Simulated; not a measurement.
## PdRhC2 under changes of volume

One of the cells (12.945 Å³/atom); the others are scaled copies at fixed shape and fractional positions:

```
Pd Rh C
1.0
     3.33684    0.00000    0.00000
     0.00000    3.33684    0.00000
     0.00000    0.00000    4.65027
Pd Rh C
1 1 2
Direct
  0.50000 0.50000 0.00000
  0.00000 0.00000 0.50000
  0.50000 0.50000 0.50000
  0.00000 0.00000 0.00000
```

The cell was built by a generator and needn't be a form met in nature.

- Program: an electronic-structure code
- Functional: PBE
- Potentials or basis: all-electron LAPW, scalar-relativistic
- Cutoff: 284 eV (chosen from the basis error)
- Basis error allowed: 0.001 eV/atom
- k mesh: 8 × 8 × 6
- Occupations: fermi-dirac, width 0.05 eV
- Spin: no spin polarisation

```csv
volume (Å³/atom),energy over the lowest point (meV/atom),pressure (GPa)
12.168,0.00,-25.6
12.427,43.31,-27.8
12.686,89.92,-29.7
12.945,139.33,-31.3
13.203,191.08,-32.6
13.462,?,?
13.721,299.99,-34.5
```

Problem. What does the run at 13.462 Å³/atom give?

Solution. Energy over the lowest point 244.75 meV/atom; pressure -33.7 GPa.

Worked out: A Birch-Murnaghan fit of order 3 (a polynomial in V^(-2/3)) to the other rows has no minimum within the range. It gives 244.74 meV/atom at 13.462 Å³/atom, against the run's 244.75, and -dE/dV = -33.7 GPa, against -33.7.

Energies are extrapolated to zero smearing.

Run times: 7 timed runs behind this (PBE single point; inputs of 4 atoms) needed 25 to 28 s of wall time each (median 26 s), on 2 threads of Intel Xeon Platinum 8375C (Ice Lake). Launch command: `dft run input.yaml --threads 2 --pin off --max-ram 6144MiB --backend cpu --events-out ev --progress --plain --runs-dir out`. The hosts were shared with other jobs. The program was a development build.
